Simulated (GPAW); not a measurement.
# CuO (Pm-3m) in GPAW: a series of runs

One crystal, CuO, is run at these levels: BLYP, TPSS, revPBE, PBEsol; tasks: relaxation of cell and atoms.

Program: GPAW 26.7.0. These are calculated values, not measurements. Logs are shortened: lines on timing, memory, paths and dates and some standing lists are left out, and cuts for length are marked. The log counts tension as positive stress, the text compression.

## 1. The structure

It takes space group Pm-3m (No. 221, cubic). Conventional cell: a = 2.553 Å, b = 2.553 Å, c = 2.553 Å, α = 90.00°, β = 90.00°, γ = 90.00°. Cu (site symmetry m-3m) has 8 O at 2.21 Å as nearest neighbours. O (site symmetry m-3m) is surrounded by 8 Cu at 2.21 Å.

Measurements of this composition are mostly on another form, of space group No. 15.

## 2. Relaxation of cell and atoms, BLYP

Contents of run.py:

```python
from ase.filters import FrechetCellFilter
from ase.io import read, write
from ase.optimize import BFGS
from gpaw import GPAW, PW, setup_paths

setup_paths.insert(0, '.')

atoms = read('CuO.xyz')

calc = GPAW(mode=PW(800),
            xc='BLYP',
            kpts={'size': (10, 10, 10), 'gamma': True},
            occupations={'name': 'fermi-dirac', 'width': 0.05},
            nbands=19,
            convergence={'density': 1e-05, 'energy': 1e-05},
            eigensolver='davidson',
            maxiter=150,
            txt='gpaw.txt')
atoms.calc = calc
opt = BFGS(FrechetCellFilter(atoms), trajectory='relax.traj', logfile='-')
done = opt.run(fmax=0.02, steps=60)
calc.write('gs.gpw')
write('result.traj', atoms)
print('Converged:', done)
print('Cell:', atoms.cell.cellpar().round(4))
print('Volume:', round(atoms.get_volume(), 4))
print(atoms.get_scaled_positions().round(5))
```

Contents of CuO.xyz:

```xyz
2
Lattice="2.5525506100 0.0000000000 0.0000000000 0.0000000000 2.5525506100 0.0000000000 0.0000000000 0.0000000000 2.5525506100" Properties=species:S:1:pos:R:3 pbc="T T T"
Cu     0.0000000000      0.0000000000      0.0000000000
O      1.2762753050      1.2762753050      1.2762753050
```

Potentials or basis: PAW data sets generated in the run's folder for this functional, pw.

Command:

```
$ gpaw-setup -f BLYP Cu O
$ OMP_NUM_THREADS=1 python run.py
```

gpaw.txt:

```text
__  _  _
 | _ |_)|_||  |
 |__||  | ||/\| - 26.7.0

Input parameters:
  mode=PW(ecut=800.0),
  convergence={'density': 1e-05, 'energy': 1e-05},
  eigensolver=Davidson(niter=2),
  kpts=MonkhorstPack(size=(10, 10, 10), gamma=True),
  maxiter=150,
  nbands=19,
  occupations=Occupations(name='fermi-dirac', width=0.05),
  xc=XC(name='BLYP')

Diagonalizing LCAO Hamiltonian
Converting LCAO to pw mode
   .-----.
  /|     |
 * |     |
 | .-O---.
 |/     /
 Cu----*

Atoms  # Å, Bohr magnetons
|   | symbol |        x |        y |        z |    initial magnetic moments |
|---|--------|----------|----------|----------|-----------------------------|
| 0 |     Cu | 0.000000 | 0.000000 | 0.000000 | ( 0.0000,  0.0000,  0.0000) |
| 1 |      O | 1.276275 | 1.276275 | 1.276275 | ( 0.0000,  0.0000,  0.0000) |

Unit cell  # Å
| periodic |        x |        y |        z |  lengths |    angles |
|----------|----------|----------|----------|----------|-----------|
|      yes | 2.552551 | 0.000000 | 0.000000 | 2.552551 | 90.000000 |
|      yes | 0.000000 | 2.552551 | 0.000000 | 2.552551 | 90.000000 |
|      yes | 0.000000 | 0.000000 | 2.552551 | 2.552551 | 90.000000 |

Number of symmetries: 48
Symmetry operations  # r_c * U_cc + t_c -> r_c
|    | kind |            matrix            |
|----|------|------------------------------|
|  0 |  E   |  1, 0, 0,  0, 1, 0,  0, 0, 1 |
|  1 |  σ   |  1, 0, 0,  0, 1, 0,  0, 0,-1 |
|  2 |  σ   |  1, 0, 0,  0, 0, 1,  0, 1, 0 |
|  3 |  C4  |  1, 0, 0,  0, 0, 1,  0,-1, 0 |
|  4 |  C4  |  1, 0, 0,  0, 0,-1,  0, 1, 0 |
|  5 |  σ   |  1, 0, 0,  0, 0,-1,  0,-1, 0 |
|  6 |  σ   |  1, 0, 0,  0,-1, 0,  0, 0, 1 |
|  7 |  C2  |  1, 0, 0,  0,-1, 0,  0, 0,-1 |
|  8 |  σ   |  0, 1, 0,  1, 0, 0,  0, 0, 1 |
|  9 |  C2  |  0, 1, 0,  1, 0, 0,  0, 0,-1 |
| 10 |  C3  |  0, 1, 0,  0, 0, 1,  1, 0, 0 |
| 11 |  S6  |  0, 1, 0,  0, 0, 1, -1, 0, 0 |
| 12 |  S6  |  0, 1, 0,  0, 0,-1,  1, 0, 0 |
| 13 |  C3  |  0, 1, 0,  0, 0,-1, -1, 0, 0 |
| 14 |  C4  |  0, 1, 0, -1, 0, 0,  0, 0, 1 |
| 15 |  S4  |  0, 1, 0, -1, 0, 0,  0, 0,-1 |
[... 155 lines left out ...]
xc functional:
  name: BLYP with 2 nearest neighbor stencil

convergence criteria:
- Maximum integral of absolute [dens]ity change: 1e-05 electrons / valence electron
- Maximum [total energy] change in last 3 cyles: 1e-05 eV / valence electron
- Maximum integral of absolute [eigenst]ate change: 4e-08 eV^2 / valence electron
maximum number of iterations: 150

SCF iterations
|iter     | |      energy | eigst |  dens |
|---------|-|-------------|-------|-------|
|iter:   1| |  -10.647363 | -0.08 |       |
|iter:   2| |   -9.338980 | -1.97 | -0.88 |
|iter:   3| |   -7.662919 | -1.38 | -0.97 |
|iter:   4| |   -7.616927 | -3.10 | -1.58 |
|iter:   5| |   -7.595578 | -3.45 | -1.80 |
|iter:   6| |   -7.593797 | -4.13 | -2.32 |
|iter:   7| |   -7.593347 | -4.73 | -2.72 |
|iter:   8| |   -7.593363 | -6.11 | -3.51 |
|iter:   9| |   -7.593361c| -6.59 | -4.04 |
|iter:  10| |   -7.593362c| -7.61c| -4.86 |
|iter:  11| |   -7.593362c| -8.91c| -5.23c|

Converged in 11 steps
Energy contributions relative to reference atoms: (reference = -47074.240493)

Energy contributions:
  Kinetic:          15.403448
  Coulomb:         -14.406003
  Zero:              0.215611
  External:          0.000000
  Xc:               -8.795155
  Entropy:          -0.022526
  Spinorbit:         0.000000
  ----------------------------
  Free energy:      -7.604625
  Extrapolated:     -7.593362
[... 27 lines left out ...]
No gap
No difference between direct/indirect transitions

Stress tensor  # eV/Ang^3
|         x |         y |         z |
|-----------|-----------|-----------|
| -0.195708 |  0.000000 |  0.000000 |
|  0.000000 | -0.195708 |  0.000000 |
|  0.000000 |  0.000000 | -0.195708 |

Forces  # eV/Ang
|        x |       y |        z |
|----------|---------|----------|
|  0.00000 | 0.00000 |  0.00000 |  # Cu   0
| -0.00000 | 0.00000 | -0.00000 |  # O    1

Interpolating wave functions to new cell
   .-----.
  /|     |
 * |     |
 | .-O---.
 |/     /
 Cu----*

Atoms  # Å, Bohr magnetons
|   | symbol |        x |        y |        z |    initial magnetic moments |
|---|--------|----------|----------|----------|-----------------------------|
| 0 |     Cu | 0.000000 | 0.000000 | 0.000000 | ( 0.0000,  0.0000,  0.0000) |
| 1 |      O | 1.291198 | 1.291198 | 1.291198 | ( 0.0000,  0.0000,  0.0000) |

Unit cell  # Å
| periodic |        x |        y |        z |  lengths |    angles |
|----------|----------|----------|----------|----------|-----------|
|      yes | 2.582396 | 0.000000 | 0.000000 | 2.582396 | 90.000000 |
|      yes | 0.000000 | 2.582396 | 0.000000 | 2.582396 | 90.000000 |
|      yes | 0.000000 | 0.000000 | 2.582396 | 2.582396 | 90.000000 |

Number of symmetries: 48
Symmetry operations  # r_c * U_cc + t_c -> r_c
|    | kind |            matrix            |
|----|------|------------------------------|
|  0 |  E   |  1, 0, 0,  0, 1, 0,  0, 0, 1 |
|  1 |  σ   |  1, 0, 0,  0, 1, 0,  0, 0,-1 |
|  2 |  σ   |  1, 0, 0,  0, 0, 1,  0, 1, 0 |
|  3 |  C4  |  1, 0, 0,  0, 0, 1,  0,-1, 0 |
|  4 |  C4  |  1, 0, 0,  0, 0,-1,  0, 1, 0 |
|  5 |  σ   |  1, 0, 0,  0, 0,-1,  0,-1, 0 |
|  6 |  σ   |  1, 0, 0,  0,-1, 0,  0, 0, 1 |
|  7 |  C2  |  1, 0, 0,  0,-1, 0,  0, 0,-1 |
|  8 |  σ   |  0, 1, 0,  1, 0, 0,  0, 0, 1 |
|  9 |  C2  |  0, 1, 0,  1, 0, 0,  0, 0,-1 |
| 10 |  C3  |  0, 1, 0,  0, 0, 1,  1, 0, 0 |
| 11 |  S6  |  0, 1, 0,  0, 0, 1, -1, 0, 0 |
| 12 |  S6  |  0, 1, 0,  0, 0,-1,  1, 0, 0 |
| 13 |  C3  |  0, 1, 0,  0, 0,-1, -1, 0, 0 |
| 14 |  C4  |  0, 1, 0, -1, 0, 0,  0, 0, 1 |
| 15 |  S4  |  0, 1, 0, -1, 0, 0,  0, 0,-1 |
[... 219 lines left out ...]
No gap
No difference between direct/indirect transitions

Stress tensor  # eV/Ang^3
|         x |         y |         z |
|-----------|-----------|-----------|
| -0.136736 |  0.000000 |  0.000000 |
|  0.000000 | -0.136736 |  0.000000 |
|  0.000000 |  0.000000 | -0.136736 |

Forces  # eV/Ang
|       x |        y |       z |
|---------|----------|---------|
| 0.00000 |  0.00000 | 0.00000 |  # Cu   0
| 0.00000 | -0.00000 | 0.00000 |  # O    1

Interpolating wave functions to new cell

           O

       Cu

Atoms  # Å, Bohr magnetons
|   | symbol |        x |        y |         z |    initial magnetic moments |
|---|--------|----------|----------|-----------|-----------------------------|
| 0 |     Cu | 0.000000 | 0.000000 | -0.000000 | ( 0.0000,  0.0000,  0.0000) |
| 1 |      O | 1.331070 | 1.331070 |  1.331070 | ( 0.0000,  0.0000,  0.0000) |

Unit cell  # Å
| periodic |        x |        y |        z |  lengths |    angles |
|----------|----------|----------|----------|----------|-----------|
|      yes | 2.662140 | 0.000000 | 0.000000 | 2.662140 | 90.000000 |
|      yes | 0.000000 | 2.662140 | 0.000000 | 2.662140 | 90.000000 |
|      yes | 0.000000 | 0.000000 | 2.662140 | 2.662140 | 90.000000 |
[... 241 lines left out ...]
No gap
No difference between direct/indirect transitions

Stress tensor  # eV/Ang^3
|         x |         y |         z |
|-----------|-----------|-----------|
| -0.018734 |  0.000000 |  0.000000 |
|  0.000000 | -0.018734 |  0.000000 |
|  0.000000 |  0.000000 | -0.018734 |

Forces  # eV/Ang
|        x |        y |       z |
|----------|----------|---------|
|  0.00000 | -0.00000 | 0.00000 |  # Cu   0
| -0.00000 | -0.00000 | 0.00000 |  # O    1

Interpolating wave functions to new cell

           O

       Cu

Atoms  # Å, Bohr magnetons
|   | symbol |        x |        y |         z |    initial magnetic moments |
|---|--------|----------|----------|-----------|-----------------------------|
| 0 |     Cu | 0.000000 | 0.000000 | -0.000000 | ( 0.0000,  0.0000,  0.0000) |
| 1 |      O | 1.338238 | 1.338238 |  1.338238 | ( 0.0000,  0.0000,  0.0000) |

Unit cell  # Å
| periodic |        x |         y |         z |  lengths |    angles |
|----------|----------|-----------|-----------|----------|-----------|
|      yes | 2.676477 | -0.000000 | -0.000000 | 2.676477 | 90.000000 |
|      yes | 0.000000 |  2.676477 | -0.000000 | 2.676477 | 90.000000 |
|      yes | 0.000000 | -0.000000 |  2.676477 | 2.676477 | 90.000000 |

Number of symmetries: 48
Symmetry operations  # r_c * U_cc + t_c -> r_c
|    | kind |            matrix            |
|----|------|------------------------------|
|  0 |  E   |  1, 0, 0,  0, 1, 0,  0, 0, 1 |
|  1 |  σ   |  1, 0, 0,  0, 1, 0,  0, 0,-1 |
|  2 |  σ   |  1, 0, 0,  0, 0, 1,  0, 1, 0 |
|  3 |  C4  |  1, 0, 0,  0, 0, 1,  0,-1, 0 |
|  4 |  C4  |  1, 0, 0,  0, 0,-1,  0, 1, 0 |
|  5 |  σ   |  1, 0, 0,  0, 0,-1,  0,-1, 0 |
|  6 |  σ   |  1, 0, 0,  0,-1, 0,  0, 0, 1 |
|  7 |  C2  |  1, 0, 0,  0,-1, 0,  0, 0,-1 |
|  8 |  σ   |  0, 1, 0,  1, 0, 0,  0, 0, 1 |
|  9 |  C2  |  0, 1, 0,  1, 0, 0,  0, 0,-1 |
| 10 |  C3  |  0, 1, 0,  0, 0, 1,  1, 0, 0 |
| 11 |  S6  |  0, 1, 0,  0, 0, 1, -1, 0, 0 |
| 12 |  S6  |  0, 1, 0,  0, 0,-1,  1, 0, 0 |
| 13 |  C3  |  0, 1, 0,  0, 0,-1, -1, 0, 0 |
| 14 |  C4  |  0, 1, 0, -1, 0, 0,  0, 0, 1 |
| 15 |  S4  |  0, 1, 0, -1, 0, 0,  0, 0,-1 |
| 16 |  C3  |  0, 0, 1,  1, 0, 0,  0, 1, 0 |
| 17 |  S6  |  0, 0, 1,  1, 0, 0,  0,-1, 0 |
| 18 |  σ   |  0, 0, 1,  0, 1, 0,  1, 0, 0 |
| 19 |  C4  |  0, 0, 1,  0, 1, 0, -1, 0, 0 |
| 20 |  C2  |  0, 0, 1,  0,-1, 0,  1, 0, 0 |
| 21 |  S4  |  0, 0, 1,  0,-1, 0, -1, 0, 0 |
[... 213 lines left out ...]
No gap
No difference between direct/indirect transitions

Stress tensor  # eV/Ang^3
|         x |         y |         z |
|-----------|-----------|-----------|
| -0.002567 |  0.000000 |  0.000000 |
|  0.000000 | -0.002567 |  0.000000 |
|  0.000000 |  0.000000 | -0.002567 |

Forces  # eV/Ang
|       x |       y |       z |
|---------|---------|---------|
| 0.00000 | 0.00000 | 0.00000 |  # Cu   0
| 0.00000 | 0.00000 | 0.00000 |  # O    1

Interpolating wave functions to new cell

           O

       Cu

Atoms  # Å, Bohr magnetons
|   | symbol |        x |        y |         z |    initial magnetic moments |
|---|--------|----------|----------|-----------|-----------------------------|
| 0 |     Cu | 0.000000 | 0.000000 | -0.000000 | ( 0.0000,  0.0000,  0.0000) |
| 1 |      O | 1.339402 | 1.339402 |  1.339402 | ( 0.0000,  0.0000,  0.0000) |

Unit cell  # Å
| periodic |        x |         y |         z |  lengths |    angles |
|----------|----------|-----------|-----------|----------|-----------|
|      yes | 2.678803 |  0.000000 | -0.000000 | 2.678803 | 90.000000 |
|      yes | 0.000000 |  2.678803 | -0.000000 | 2.678803 | 90.000000 |
|      yes | 0.000000 | -0.000000 |  2.678803 | 2.678803 | 90.000000 |

Number of symmetries: 48
Symmetry operations  # r_c * U_cc + t_c -> r_c
|    | kind |            matrix            |
|----|------|------------------------------|
|  0 |  E   |  1, 0, 0,  0, 1, 0,  0, 0, 1 |
|  1 |  σ   |  1, 0, 0,  0, 1, 0,  0, 0,-1 |
|  2 |  σ   |  1, 0, 0,  0, 0, 1,  0, 1, 0 |
|  3 |  C4  |  1, 0, 0,  0, 0, 1,  0,-1, 0 |
|  4 |  C4  |  1, 0, 0,  0, 0,-1,  0, 1, 0 |
|  5 |  σ   |  1, 0, 0,  0, 0,-1,  0,-1, 0 |
|  6 |  σ   |  1, 0, 0,  0,-1, 0,  0, 0, 1 |
|  7 |  C2  |  1, 0, 0,  0,-1, 0,  0, 0,-1 |
|  8 |  σ   |  0, 1, 0,  1, 0, 0,  0, 0, 1 |
|  9 |  C2  |  0, 1, 0,  1, 0, 0,  0, 0,-1 |
| 10 |  C3  |  0, 1, 0,  0, 0, 1,  1, 0, 0 |
| 11 |  S6  |  0, 1, 0,  0, 0, 1, -1, 0, 0 |
| 12 |  S6  |  0, 1, 0,  0, 0,-1,  1, 0, 0 |
| 13 |  C3  |  0, 1, 0,  0, 0,-1, -1, 0, 0 |
| 14 |  C4  |  0, 1, 0, -1, 0, 0,  0, 0, 1 |
| 15 |  S4  |  0, 1, 0, -1, 0, 0,  0, 0,-1 |
| 16 |  C3  |  0, 0, 1,  1, 0, 0,  0, 1, 0 |
| 17 |  S6  |  0, 0, 1,  1, 0, 0,  0,-1, 0 |
| 18 |  σ   |  0, 0, 1,  0, 1, 0,  1, 0, 0 |
| 19 |  C4  |  0, 0, 1,  0, 1, 0, -1, 0, 0 |
| 20 |  C2  |  0, 0, 1,  0,-1, 0,  1, 0, 0 |
| 21 |  S4  |  0, 0, 1,  0,-1, 0, -1, 0, 0 |
[... 211 lines left out ...]
No gap
No difference between direct/indirect transitions

Stress tensor  # eV/Ang^3
|         x |         y |         z |
|-----------|-----------|-----------|
| -0.000056 |  0.000000 |  0.000000 |
|  0.000000 | -0.000056 |  0.000000 |
|  0.000000 |  0.000000 | -0.000056 |

Forces  # eV/Ang
|       x |        y |        z |
|---------|----------|----------|
| 0.00000 |  0.00000 | -0.00000 |  # Cu   0
| 0.00000 | -0.00000 | -0.00000 |  # O    1

# Writing to gs.gpw (mode='')
```

Wall time 88 s (1 thread of Arm Neoverse V1, shared host); peak memory 0.22 GiB.

Results:

* Free energy: -7.8405 eV
* Relaxed volume: 9.61 Å³/atom
* Relaxed cell: a = 2.679 Å, b = 2.679 Å, c = 2.679 Å, α = 90.00°, β = 90.00°, γ = 90.00°
* Space group after relaxing (to 0.05 Å): Pm-3m (No. 221)
* Energy gained by relaxing: 116.5 meV/atom
* Ionic steps: 5
* Pressure after relaxing: 0.0 GPa
* Band gap on the k mesh: none (metal or under the smearing width)

Step by step:
```tsv
step	energy change (eV)	largest force (eV/Å)	pressure (GPa)	volume (Å³)
1	0.0000	0.0000	31.36	16.63
2	-0.1006	0.0000	21.91	17.22
3	-0.2281	0.0000	3.00	18.87
4	-0.2327	0.0000	0.41	19.17
5	-0.2329	0.0000	0.01	19.22
```

Final structure:
```yaml
crystal:
  lattice:
    - [2.67880, 0.00000, 0.00000]
    - [0.00000, 2.67880, 0.00000]
    - [0.00000, 0.00000, 2.67880]
  atoms:
    - { symbol: Cu, position: [0.00000, 0.00000, 0.00000] }
    - { symbol: O, position: [0.50000, 0.50000, 0.50000] }
```

Levels at points of the mesh, in eV from the Fermi level:
| k point | band 5 | band 6 | band 7 | band 8 | band 9 | band 10 | band 11 | band 12 | band 13 | band 14 |
| --- | --- | --- | --- | --- | --- | --- | --- | --- | --- | --- |
| (0.00, 0.00, 0.00) | -1.62 | -1.62 | -1.51 | -1.51 | -1.51 | 0.65 | 15.93 | 15.93 | 19.04 | 19.04 |
| (0.50, 0.00, 0.00) | -2.77 | -1.46 | -1.09 | 0.38 | 0.38 | 6.50 | 7.45 | 17.38 | 17.38 | 18.13 |
| (0.50, 0.50, 0.00) | -2.00 | -1.91 | -1.91 | -1.13 | -0.76 | 5.04 | 11.12 | 11.12 | 17.14 | 23.40 |
| (0.50, 0.50, 0.50) | -1.10 | -1.10 | 0.28 | 0.28 | 0.28 | 7.23 | 7.23 | 7.23 | 12.06 | 21.69 |

Caveat: with this Cu data set, volumes or pressures lay over 1.5 % or 2 GPa off other programs in two to four cells of ten; the real-space grid changes only in steps as the cell moves; the volume moved by over 15 % at a fixed basis, so the end points are rough; an odd number of electrons without spin polarisation forces a metal; a magnetic or distorted state may lie lower; the run has no spin polarisation; semilocal functionals often make such compounds metallic where correlation or magnetic order opens a gap, which also shifts bond lengths.

## 3. Relaxation of cell and atoms, TPSS

Changes to run.py since step 2:

```diff
@@ -3,5 +3,3 @@
 from ase.optimize import BFGS
-from gpaw import GPAW, PW, setup_paths
-
-setup_paths.insert(0, '.')
+from gpaw import GPAW, PW
 
@@ -10,3 +8,3 @@
 calc = GPAW(mode=PW(800),
-            xc='BLYP',
+            xc='MGGA_X_TPSS+MGGA_C_TPSS',
             kpts={'size': (10, 10, 10), 'gamma': True},
```

CuO.xyz is that of step 2.

Potentials or basis: GPAW PAW data sets (gpaw-data 1.2.1), pw.

Command:

```
$ OMP_NUM_THREADS=1 python run.py
```

Wall time 6.5 min (1 thread of Arm Neoverse V1, shared host); peak memory 0.46 GiB.

It converged, with:

- Free energy: -18.5814 eV
- Relaxed volume: 8.86 Å³/atom
- Relaxed cell: a = 2.607 Å, b = 2.607 Å, c = 2.607 Å, α = 90.00°, β = 90.00°, γ = 90.00°
- Space group after relaxing (to 0.05 Å): Pm-3m (No. 221)
- Energy gained by relaxing: 25.9 meV/atom
- Ionic steps: 4
- Pressure after relaxing: 0.1 GPa
- Band gap on the k mesh: none (metal or under the smearing width)

Step by step:
```
step  energy change (eV)  largest force (eV/Å)  pressure (GPa)  volume (Å³)
   1              0.0000                0.0000           14.84        16.63
   2             -0.0230                0.0000           10.53        16.91
   3             -0.0513                0.0000            0.81        17.65
   4             -0.0518                0.0000            0.05        17.71
```

Final structure:
```cif
data_structure
_symmetry_space_group_name_H-M 'P 1'
_symmetry_Int_Tables_number 1
_cell_length_a 2.6068
_cell_length_b 2.6068
_cell_length_c 2.6068
_cell_angle_alpha 90.000
_cell_angle_beta 90.000
_cell_angle_gamma 90.000
_cell_volume 17.71
loop_
_atom_site_label
_atom_site_type_symbol
_atom_site_fract_x
_atom_site_fract_y
_atom_site_fract_z
_atom_site_occupancy
Cu1 Cu 0.00000 0.00000 0.00000 1
O1 O 0.50000 0.50000 0.50000 1
```

Levels at points of the mesh, in eV from the Fermi level:
| k point | band 7 | band 8 | band 9 | band 10 | band 11 | band 12 |
| --- | --- | --- | --- | --- | --- | --- |
| (0.00, 0.00, 0.00) | -1.59 | -1.59 | -1.59 | 0.86 | 15.81 | 15.81 |
| (0.50, 0.00, 0.00) | -1.16 | 0.43 | 0.43 | 6.58 | 8.27 | 17.67 |
| (0.50, 0.50, 0.00) | -2.07 | -1.18 | -0.97 | 5.42 | 11.70 | 11.70 |
| (0.50, 0.50, 0.50) | 0.34 | 0.34 | 0.34 | 7.06 | 7.06 | 7.06 |

Caveat: with this Cu data set, volumes or pressures lay over 1.5 % or 2 GPa off other programs in two to four cells of ten; the real-space grid changes only in steps as the cell moves; the PAW data sets were made with another functional, which shifts forces and pressure a little; an odd number of electrons without spin polarisation forces a metal; a magnetic or distorted state may lie lower; the run has no spin polarisation; semilocal functionals often make such compounds metallic where correlation or magnetic order opens a gap, which also shifts bond lengths.

(Continued in part 2 of 2.)
